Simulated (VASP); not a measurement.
# CdS: excitons by G0W0 and the Bethe-Salpeter equation

CdS, P3m1 (no. 156), 2 atoms in the cell.

| Spin-orbit coupling | First bright excitation (eV) | Direct quasiparticle gap on the mesh (eV) | Direct Kohn-Sham gap on the mesh (eV) | Time (s) |
|---|---|---|---|---|
| no | 1.90 | 2.55 | 1.42 | 14 |
| yes | 1.90 | 2.55 | 1.42 | 58 |

Limits: The 3×3×2 mesh is coarse for a spectrum: peaks stand apart that a denser mesh merges, and ε at zero frequency comes out too high; row 1: spin-orbit coupling is left out, which can matter with atoms this heavy; bands, mesh and cutoff of the G0W0 step are small, so absolute energies aren't converged; row 1: the pairs hold 4 valence and 4 conduction bands, and what lies beyond is missing from ε; the run without spin-orbit coupling holds singlets alone, the other one triplet-like states too; the excitation given is the first strong one; ε and the spectrum are means over the tensor's diagonal, which can differ by direction here.

## Input of the first row

INCAR.step1:
```
SYSTEM = CdS
PREC = Accurate
ENCUT = 260
ISMEAR = 0
SIGMA = 0.02
EDIFF = 1E-8
LASPH = .TRUE.
KPAR = 4
LWAVE = .TRUE.
LCHARG = .FALSE.
```

INCAR.step2, as INCAR.step1 but for:
```
- EDIFF = 1E-8
+ EDIFF = 1E-7
+ ALGO = Exact
+ NELM = 1
+ LOPTICS = .TRUE.
+ ISTART = 1
+ NBANDS = 41
+ NEDOS = 2000
```

INCAR.step3:
```
SYSTEM = CdS
PREC = Accurate
ENCUT = 260
ISMEAR = 0
SIGMA = 0.02
LASPH = .TRUE.
KPAR = 4
LWAVE = .TRUE.
LCHARG = .FALSE.
ALGO = EVGW0
NELMGW = 1
ISTART = 1
NBANDS = 41
ENCUTGW = 100
NOMEGA = 48
NBANDSGW = 25
PRECFOCK = Fast
```

INCAR.step4:
```
SYSTEM = CdS
PREC = Accurate
ENCUT = 260
ISMEAR = 0
SIGMA = 0.02
LASPH = .TRUE.
KPAR = 4
LWAVE = .FALSE.
LCHARG = .FALSE.
ALGO = BSE
NBANDS = 41
NBANDSO = 4
NBANDSV = 4
IBSE = 2
NBSEEIG = 4
ENCUTGW = 100
PRECFOCK = Fast
ANTIRES = 0
OMEGAMAX = 25
CSHIFT = 0.15
NOMEGA = 1000
ISTART = 1
```

KPOINTS:
```
k-points
0
Gamma
  3 3 2
```

POSCAR:
```
CdS
1.0
    4.2611695877      0.0000000000      0.0000000000
   -2.1305847939      3.6902811128      0.0000000000
    0.0000000000      0.0000000000      5.8041729400
Cd S
1 1
Direct
    0.0000000000      0.0000000000      0.4426919200
    0.6666666667      0.3333333333      0.4343080800
```

Commands (each step's output is kept before the next begins):
```
cat potpaw_PBE.64/Cd_GW/POTCAR potpaw_PBE.64/S_GW/POTCAR > POTCAR
cp INCAR.step1 INCAR
mpirun -np 4 vasp_std > vasp.out
cp INCAR.step2 INCAR
mpirun -np 4 vasp_std > vasp.out
cp INCAR.step3 INCAR
mpirun -np 4 vasp_std > vasp.out
cp INCAR.step4 INCAR
mpirun -np 4 vasp_std > vasp.out
```

VASP 6.6.1 took 14 s on 4 cores (Intel Xeon 6975P-C (Granite Rapids)), a shared host.
